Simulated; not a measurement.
This guess for ReS2 is about to be relaxed.

Space group P4/mmm (No. 123). a = 4.203 Å, b = 4.203 Å, c = 2.972 Å, α = 90.00°, β = 90.00°, γ = 90.00°
```csv
atom,site,symmetry,x,y,z
Re,1a,4/mmm,0.0000,0.0000,0.0000
S,2e,mmm.,0.5000,0.0000,0.5000
```

All numbers below come from DFT PBE, scalar-relativistic, plane waves, PAW. Cutoff 420 eV, Gaussian smearing, Γ-centred meshes. Cell and atoms relax first on a coarse mesh and then on a finer one. In between, the cell is made exact in the group found at 0.06 Å. In metals the finer mesh still leaves noise of several meV/atom or more. The steps can't lower the symmetry of their start. Collinear spin, starting moments Re 1.0 μB; they died out on the coarse mesh, so the last step has no spin.

A guess keeps its type if space group and coordination stay and the shape of the cell changes little (axis ratios within about 15 %, angles within 6°); the volume may change.

Problem. Will the relaxed cell still be of the starting type?

Solution. It keeps its type. The symmetry stays P4/mmm (No. 123). The volume per atom shrinks by 5.2 %, from 17.5 to 16.6 Å³. The shortest distance goes from 2.57 Å (Re–S) to 2.53 Å (Re–S). The ratio c/a of the conventional cell changes by a factor of 1.01. Counting neighbours within 15 % of an atom's shortest distance, the start has Re 8, S 4 and the end Re 8, S 4.

Formation energies are uncorrected and refer to the elements' standard structures at the same level.

Problem. At what energy does it end?

Solution. +0.59 eV/atom. A positive value: parting into the elements would lower its energy.

The last run used a 12×12×16 mesh (in the run's order of axes) for its 3-atom cell and Gaussian smearing of 0.10 eV. Spin–orbit coupling, which can matter for Re, is left out. An odd number of electrons in the primitive cell allows no gap without spin; a larger cell or a magnetic state could open one. The reference form of S is held partly by dispersion forces, which this level lacks. Symmetry constrained the relaxation, so the result can be a saddle point.

Wall times with 3 atoms in the input, where recorded: PBE single point, 5.8 s; PBE cell relaxation (2 runs), 22 to 72 s each. They ran on one thread of Arm Neoverse V2. Launch command: `dft run input.yaml --threads 1 --pin off --max-ram 2048MiB --backend cpu --events-out ev --progress --plain --runs-dir out`. This isn't a like-for-like benchmark. The hosts were shared, so the times are rough. The program was a development build.
